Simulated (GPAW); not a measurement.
Here is a GPAW 26.7.0 calculation.

Contents of run.py:

```python
from ase.filters import FrechetCellFilter
from ase.io import read, write
from ase.optimize import BFGS
from gpaw import GPAW, PW, setup_paths

setup_paths.insert(0, '.')

atoms = read('AlO.xyz')

calc = GPAW(mode=PW(800),
            xc='AM05',
            kpts={'size': (8, 8, 8), 'gamma': True},
            occupations={'name': 'fermi-dirac', 'width': 0.05},
            nbands=12,
            convergence={'density': 1e-05, 'energy': 1e-05},
            maxiter=150,
            txt='gpaw.txt')
atoms.calc = calc
opt = BFGS(FrechetCellFilter(atoms), trajectory='relax.traj', logfile='-')
done = opt.run(fmax=0.02, steps=60)
calc.write('gs.gpw')
write('result.traj', atoms)
print('Converged:', done)
print('Cell:', atoms.cell.cellpar().round(4))
print('Volume:', round(atoms.get_volume(), 4))
print(atoms.get_scaled_positions().round(5))
```

The input AlO.xyz:

```xyz
2
Lattice="2.7691900000 0.0000000000 0.0000000000 0.0000000000 2.7691900000 0.0000000000 0.0000000000 0.0000000000 2.7691900000" Properties=species:S:1:pos:R:3 pbc="T T T"
Al     1.3845950000      1.3845950000      1.3845950000
O      0.0000000000      0.0000000000      0.0000000000
```

Potentials or basis: PAW data sets generated in the run's folder for this functional, pw.

Run with:

```bash
$ gpaw-setup -f AM05 Al O
$ OMP_NUM_THREADS=1 python run.py
```

**Question.** Estimate the relaxed volume.

**Answer.** 10.28 Å³/atom.

**Question.** Estimate the space group after relaxing (to 0.05 Å).

**Answer.** Pm-3m (No. 221).

Final structure:
```
CELL_PARAMETERS angstrom
2.73952 0.00000 0.00000
0.00000 2.73952 0.00000
0.00000 0.00000 2.73952
ATOMIC_POSITIONS crystal
Al 0.50000 0.50000 0.50000
O 0.00000 0.00000 0.00000
```

Caveat: the real-space grid changes only in steps as the cell moves; an odd number of electrons without spin polarisation forces a metal; a magnetic or distorted state may lie lower.

Timing: the AM05 cell relaxation behind this (2 atoms in its input) took 20 s of wall time on one thread of Arm Neoverse V2. The host was shared with other jobs, which can slow a run.
